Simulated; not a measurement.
# Which arrangement of a defect in 4H-SiC is lowest?

Calculated with an electronic-structure code (density functional theory, PAW, plane waves); no spin–orbit coupling unless a column names it. Supercell Si96C97, charge 0, a = 12.312 Å, b = 15.994 Å, c = 10.076 Å, α = 90.00°, β = 90.00°, γ = 90.00°, the single k point (¼, ¼, ¼) without its symmetry partners. All starts hold the same atoms, so total energies compare directly. Each was relaxed with PBEsol in a fixed cell; other functionals are single points on PBEsol atoms.

Starts (places in fractions of the cell):
- start 1: C started in the widest void at (0.500, 0.556, 0.344)
- start 2: C started midway between two neighbours at (0.438, 0.472, 0.469)

Question: Which start is likely to end lowest, and by about how much?

Answer: PBEsol: start 1, by 0.16 eV over the next; HSE06: start 1, by 0.16 eV over the next.

| start | PBEsol energy above the lowest (eV) | HSE06 energy above the lowest (eV) | moment (μB; PBEsol, HSE06) | nearest atoms at the end (Å) |
| --- | --- | --- | --- | --- |
| start 1 | 0.00 | 0.00 | 0 (no spin) | C 1.35, Si 1.79, Si 1.79, Si 2.51 |
| start 2 | 0.16 | 0.16 | 0 (no spin) | C 1.38, Si 1.72, Si 1.90, C 2.51 |

The functionals agree on the lowest. By HSE06 the Boltzmann weight of the second against the lowest is about 0.2 at 1000 K, before site counts and vibrations. In start 1 an atom moved over 1.2 Å, so the end is another structure than the start's name says.

Nearest atoms count from the first placed atom, else from the first vacant site. Each end is a point of small forces, not tested as a minimum, and a lower structure may exist that no start reached.

Wall time of the runs with 193 atoms in the input: PBEsol relaxation (2 runs), 28 to 42 s each; HSE06 single point (2 runs), 82 s to 2.1 min each. They ran on one NVIDIA GB200 or GB300 GPU, with 8 threads of Arm Neoverse V2. Launch command of the longest: `dft run in.yaml --threads 8 --pin off --max-ram 118750MiB --runs-dir r --events-out ev --progress --plain --backend cuda --devices 0,`. This isn't a like-for-like benchmark. The hosts were shared, and the program was a development build.
